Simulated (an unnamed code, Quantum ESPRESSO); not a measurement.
# 4 layers of LiF(001) between Al(100) leads: ballistic transmission, part 3 of 4

How well does the junction conduct in the ballistic limit? It is: 4 layers of LiF(001) between Al(100) leads.

Quantum ESPRESSO 7.5; plane-wave DFT, LDA, GBRV ultrasoft pseudopotentials; cross-check by the unnamed code with PAW datasets.

So far. Step 2 (SCF with pw.x): The run needed 42 iterations to bring the estimated error under 1e-07 Ry; the largest force on any atom, held or free, is 0.69 eV/Å. Step 3 (Transmission with pwcond.x): At no point does T exceed the number of channels.

## 4. The open system, with epsproj = 0.001

Level of this step: transmission by pwcond, lead and junction from one cell; plane-wave DFT, LDA, GBRV ultrasoft pseudopotentials (Quantum ESPRESSO).

How much does a setting matter? One run is repeated with a change.

The input, cond.w.in:

```
&inputcond
  outdir = './out'
  prefixt = 'scf'
  tran_file = 'cond.w.dat'
  bdl = 2.8284271247
  bds = 11.4887349300
  ikind = 1
  ewind = 4.0
  epsproj = 0.001
  nz1 = 7
  energy0 = 0.4
  denergy = -0.4
/
28
  0.00000000 0.00000000 0.00694444
  0.00000000 0.08333333 0.02777778
  0.00000000 0.16666667 0.02777778
  0.00000000 0.25000000 0.02777778
  0.00000000 0.33333333 0.02777778
  0.00000000 0.41666667 0.02777778
  0.00000000 0.50000000 0.01388889
  0.08333333 0.08333333 0.02777778
  0.08333333 0.16666667 0.05555556
  0.08333333 0.25000000 0.05555556
  0.08333333 0.33333333 0.05555556
  0.08333333 0.41666667 0.05555556
  0.08333333 0.50000000 0.02777778
  0.16666667 0.16666667 0.02777778
  0.16666667 0.25000000 0.05555556
  0.16666667 0.33333333 0.05555556
  0.16666667 0.41666667 0.05555556
  0.16666667 0.50000000 0.02777778
  0.25000000 0.25000000 0.02777778
  0.25000000 0.33333333 0.05555556
  0.25000000 0.41666667 0.05555556
  0.25000000 0.50000000 0.02777778
  0.33333333 0.33333333 0.02777778
  0.33333333 0.41666667 0.05555556
  0.33333333 0.50000000 0.02777778
  0.41666667 0.41666667 0.02777778
  0.41666667 0.50000000 0.02777778
  0.50000000 0.50000000 0.00694444
3
```

On the command line:

```sh
$ OMP_NUM_THREADS=1 mpirun -n 2 pwcond.x -in cond.w.in > cond.w.out
```

The log of the run:

```text
[banner, memory and clock lines left out]
Program PWCOND v.7.5 starts
[citation notice left out]

[...]
./out/scf.save/

     IMPORTANT: XC functional enforced from input :
     Exchange-correlation= PZ
                           (   1   1   0   0   0   0   0)
     Any further DFT definition will be discarded
     Please, verify this is what you really want

     Reading collected, re-writing distributed wavefunctions

===== INPUT FILE containing all the regions =====

     GEOMETRY:

     lattice parameter (alat)  =       5.3984  a.u.
     the volume                =    1807.4567 (a.u.)^3
     the cross section         =      29.1427 (a.u.)^2
     l of the unit cell        =      11.4887 (alat)
     number of atoms/cell      =           20
     number of atomic types    =            3

     crystal axes: (cart. coord. in units of alat)
               a(1) = (  1.0000  0.0000  0.0000 )
               a(2) = (  0.0000  1.0000  0.0000 )
               a(3) = (  0.0000  0.0000 11.4887 )

   Cartesian axes

     site n.     atom                  positions (alat units)
          1        Al     tau(  1)=(  0.0000  0.0000 11.4887  )
          2        Al     tau(  2)=(  0.5000  0.5000  0.7071  )
          3        Al     tau(  3)=(  0.0000  0.0000  1.4142  )
          4        Al     tau(  4)=(  0.5000  0.5000  2.1213  )
          5        Al     tau(  5)=(  0.0000  0.0000  2.8284  )
          6        Al     tau(  6)=(  0.5000  0.5000  3.5355  )
          7        F      tau(  7)=(  0.5000  0.5000  4.3407  )
          8        Li     tau(  8)=(  0.0000  0.0000  4.3407  )
          9        F      tau(  9)=(  0.0000  0.0000  5.0408  )
         10        Li     tau( 10)=(  0.5000  0.5000  5.0408  )
         11        F      tau( 11)=(  0.5000  0.5000  5.7409  )
         12        Li     tau( 12)=(  0.0000  0.0000  5.7409  )
         13        F      tau( 13)=(  0.0000  0.0000  6.4410  )
         14        Li     tau( 14)=(  0.5000  0.5000  6.4410  )
         15        Al     tau( 15)=(  0.0000  0.0000  7.2461  )
         16        Al     tau( 16)=(  0.5000  0.5000  7.9532  )
         17        Al     tau( 17)=(  0.0000  0.0000  8.6603  )
         18        Al     tau( 18)=(  0.5000  0.5000  9.3674  )
         19        Al     tau( 19)=(  0.0000  0.0000 10.0745  )
         20        Al     tau( 20)=(  0.5000  0.5000 10.7816  )

     nr1s                      =           24
     nr2s                      =           24
     nr3s                      =          250
     nr1sx                     =           24
     nr2sx                     =           24
     nr3sx                     =          250
     nr1                       =           25
     nr2                       =           25
     nr3                       =          288
     nr1x                      =           25
     nr2x                      =           25
     nr3x                      =          288

 _______________________________
  Radii of nonlocal spheres:

     type       ibeta     ang. mom.          radius (alat units)
       Al         1         0                    0.3554
       Al         2         1                    0.3554
       Al         3         2                    0.3554
       F          1         0                    0.2615
       F          2         0                    0.2615
       F          3         1                    0.2615
       F          4         1                    0.2615
       Li         1         0                    0.3735
       Li         2         0                    0.3735
       Li         3         0                    0.3735
       Li         4         1                    0.3735
       Li         5         1                    0.3735
----- General information -----

--- T calc. with identical leads (ikind=1) ---

     nrx                       =           24
     nry                       =           24
     nz1                       =            7

     energy0               =         4.0E-01
     denergy               =        -4.0E-01
     nenergy               =          3
     ecut2d                =         4.0E+01
     ewind                 =         4.0E+00
     epsproj               =         1.0E-03

     number of k_|| points=   28
                       cryst. coord.
        k(    1) = (   0.0000000   0.0000000), wk =   0.0069444
        k(    2) = (   0.0000000   0.0833333), wk =   0.0277778
[...]
k(   28) = (   0.5000000   0.5000000), wk =   0.0069444
----- Information about left/right lead -----

     nocros                   =            9
     noins                    =           27
     norb                     =           45
     norbf                    =          149
     nrz                      =           62

      iorb      type   ibeta   ang. mom.   m       position (alat)
        1        1       1        0        1   taunew(   1)=(  0.0000  0.0000  0.0000)
        2        1       2        1        1   taunew(   2)=(  0.0000  0.0000  0.0000)
[...]
45        1       3        2        5   taunew(  45)=(  0.0000  0.0000  2.8284)
    k slab    z(k)  z(k+1)     crossing(iorb=1,norb)
    1   0.0000 0.0456 0.0456   111111111000000000000000000000000000000000000
    2   0.0456 0.0912 0.0456   111111111000000000000000000000000000000000000
[...]
62   2.7828 2.8284 0.0456   000000000000000000000000000000000000111111111
----- Information about scattering region -----

     noins                    =          131
     norb                     =          149
     norbf                    =          149
     nrz                      =          188

      iorb      type   ibeta   ang. mom.   m       position (alat)
        1        1       1        0        1   taunew(   1)=(  0.0000  0.0000  0.0000)
        2        1       2        1        1   taunew(   2)=(  0.0000  0.0000  0.0000)
[...]
149        1       3        2        5   taunew( 149)=(  0.0000  0.0000  8.6603)
 ngper, shell number =           97          16
 ngper, n2d =           97          36
---  E-Ef =    0.4000000  k =    0.0000000   0.0000000
---  ie =          1  ik =          1
 Nchannels of the left tip =            1
 Right moving states:
   k1(2pi/a)   k2(2pi/a)   E-Ef (eV)
   0.2794084  -0.0000027   0.4000000
 Left moving states:
   k1(2pi/a)   k2(2pi/a)   E-Ef (eV)
  -0.2794084  -0.0000027   0.4000000

 to transmit
 Band j to band i transmissions and reflections:
    j         i     |T_ij|^2    |R_ij|^2

    1 -->     1     0.00004     0.99996
   Total T_j, R_j =    0.00004  0.99996

E-Ef(ev), T(x2 spins) =    0.4000000   0.0000735
---  E-Ef =    0.0000000  k =    0.0000000   0.0000000
---  ie =          2  ik =          1
 Nchannels of the left tip =            1
 Right moving states:
   k1(2pi/a)   k2(2pi/a)   E-Ef (eV)
   0.2362055  -0.0000027   0.0000000
 Left moving states:
   k1(2pi/a)   k2(2pi/a)   E-Ef (eV)
  -0.2362055  -0.0000027   0.0000000

 to transmit
 Band j to band i transmissions and reflections:
    j         i     |T_ij|^2    |R_ij|^2

    1 -->     1     0.00002     0.99998
   Total T_j, R_j =    0.00002  0.99998

E-Ef(ev), T(x2 spins) =    0.0000000   0.0000388
---  E-Ef =   -0.4000000  k =    0.0000000   0.0000000
---  ie =          3  ik =          1
 Nchannels of the left tip =            1
 Right moving states:
   k1(2pi/a)   k2(2pi/a)   E-Ef (eV)
   0.1914954  -0.0000028  -0.4000000
 Left moving states:
   k1(2pi/a)   k2(2pi/a)   E-Ef (eV)
  -0.1914954  -0.0000028  -0.4000000

 to transmit
 Band j to band i transmissions and reflections:
    j         i     |T_ij|^2    |R_ij|^2

    1 -->     1     0.00001     0.99999
   Total T_j, R_j =    0.00001  0.99999

E-Ef(ev), T(x2 spins) =   -0.4000000   0.0000217
 ngper, shell number =           95          53
 ngper, n2d =           95          37
[... further energies and points left out ...]
---  E-Ef =    0.4000000  k =    0.5000000   0.5000000
---  ie =          1  ik =         28
 Nchannels of the left tip =            2
 Right moving states:
   k1(2pi/a)   k2(2pi/a)   E-Ef (eV)
   0.2573130  -0.0000037   0.4000000
   0.2573130  -0.0000037   0.4000000
 Left moving states:
   k1(2pi/a)   k2(2pi/a)   E-Ef (eV)
  -0.2573130  -0.0000037   0.4000000
  -0.2573130  -0.0000037   0.4000000

 to transmit
 Band j to band i transmissions and reflections:
    j         i     |T_ij|^2    |R_ij|^2

    1 -->     1     0.00000     0.81481
    1 -->     2     0.00000     0.18519
   Total T_j, R_j =    0.00000  1.00000

    2 -->     1     0.00000     0.18519
    2 -->     2     0.00000     0.81481
   Total T_j, R_j =    0.00000  1.00000

E-Ef(ev), T(x2 spins) =    0.4000000   0.0000001
---  E-Ef =    0.0000000  k =    0.5000000   0.5000000
---  ie =          2  ik =         28
 Nchannels of the left tip =            4
 Right moving states:
   k1(2pi/a)   k2(2pi/a)   E-Ef (eV)
  -0.1208197   0.0000017   0.0000000
  -0.1236208  -0.0000090   0.0000000
   0.1787362  -0.0000039   0.0000000
   0.1787362  -0.0000039   0.0000000
 Left moving states:
   k1(2pi/a)   k2(2pi/a)   E-Ef (eV)
   0.1208197   0.0000017   0.0000000
   0.1236208  -0.0000090   0.0000000
  -0.1787362  -0.0000039   0.0000000
  -0.1787362  -0.0000039   0.0000000

 to transmit
 Band j to band i transmissions and reflections:
    j         i     |T_ij|^2    |R_ij|^2

    1 -->     1     0.00000     1.00000
    1 -->     2     0.00000     0.00000
    1 -->     3     0.00000     0.00000
    1 -->     4     0.00000     0.00000
   Total T_j, R_j =    0.00000  1.00000

    2 -->     1     0.00000     0.00000
    2 -->     2     0.00000     1.00000
    2 -->     3     0.00000     0.00000
    2 -->     4     0.00000     0.00000
   Total T_j, R_j =    0.00000  1.00000

    3 -->     1     0.00000     0.00000
    3 -->     2     0.00000     0.00000
    3 -->     3     0.00000     0.25172
    3 -->     4     0.00000     0.74828
   Total T_j, R_j =    0.00000  1.00000

    4 -->     1     0.00000     0.00000
    4 -->     2     0.00000     0.00000
    4 -->     3     0.00000     0.74828
    4 -->     4     0.00000     0.25172
   Total T_j, R_j =    0.00000  1.00000

E-Ef(ev), T(x2 spins) =    0.0000000   0.0000002
---  E-Ef =   -0.4000000  k =    0.5000000   0.5000000
---  ie =          3  ik =         28
 Nchannels of the left tip =            4
 Right moving states:
   k1(2pi/a)   k2(2pi/a)   E-Ef (eV)
   0.0945300  -0.0000040  -0.4000000
   0.0945300  -0.0000040  -0.4000000
  -0.2506205   0.0000017  -0.4000000
  -0.2522454  -0.0000089  -0.4000000
 Left moving states:
   k1(2pi/a)   k2(2pi/a)   E-Ef (eV)
  -0.0945300  -0.0000040  -0.4000000
  -0.0945300  -0.0000040  -0.4000000
   0.2506205   0.0000017  -0.4000000
   0.2522454  -0.0000089  -0.4000000

 to transmit
 Band j to band i transmissions and reflections:
    j         i     |T_ij|^2    |R_ij|^2

    1 -->     1     0.00000     0.00921
    1 -->     2     0.00000     0.99079
    1 -->     3     0.00000     0.00000
    1 -->     4     0.00000     0.00000
   Total T_j, R_j =    0.00000  1.00000

    2 -->     1     0.00000     0.99079
    2 -->     2     0.00000     0.00921
    2 -->     3     0.00000     0.00000
    2 -->     4     0.00000     0.00000
   Total T_j, R_j =    0.00000  1.00000

    3 -->     1     0.00000     0.00000
    3 -->     2     0.00000     0.00000
    3 -->     3     0.00000     1.00000
    3 -->     4     0.00000     0.00000
   Total T_j, R_j =    0.00000  1.00000

    4 -->     1     0.00000     0.00000
    4 -->     2     0.00000     0.00000
    4 -->     3     0.00000     0.00000
    4 -->     4     0.00000     1.00000
   Total T_j, R_j =    0.00000  1.00000

E-Ef(ev), T(x2 spins) =   -0.4000000   0.0000003
   T_tot     0.40000      0.20978E-04
   T_tot     0.00000      0.20696E-04
   T_tot    -0.40000      0.18920E-04

[...]
```

Hardware: 2 MPI ranks of Arm Neoverse V2, shared host.

The changed values were drawn from a wide range, not chosen for quality; the comparison shows what they did here together.

Beside the run it was changed from:

```tsv
quantity	this run	unchanged run	difference
transmission at the Fermi level, one spin	1.04e-5	1.03e-5	8.6e-8
lead channels at the Fermi level, one spin	1.701	1.590	0.11
```

Over all energies T moves by up to 8.6e-8, at 0 eV.

The physical values in this table move by up to 7 %.

(Part 3 of 4 ends here.)

[Logs are printed without paths, hosts, clocks, repeated set-up lines and the standing remarks that a program may print on its own settings, such as how far it seeks lower states.]

[Hosts, paths, dates, database ids (printed as entryN), source tags and the programs' standing remarks are cut or masked in the printed files.]

[Maps of the electrostatic potential energy from the unnamed code leave out the sawtooth potential of an applied field or a dipole correction, so their vacuum need not be flat; planar profiles and work functions include it.]
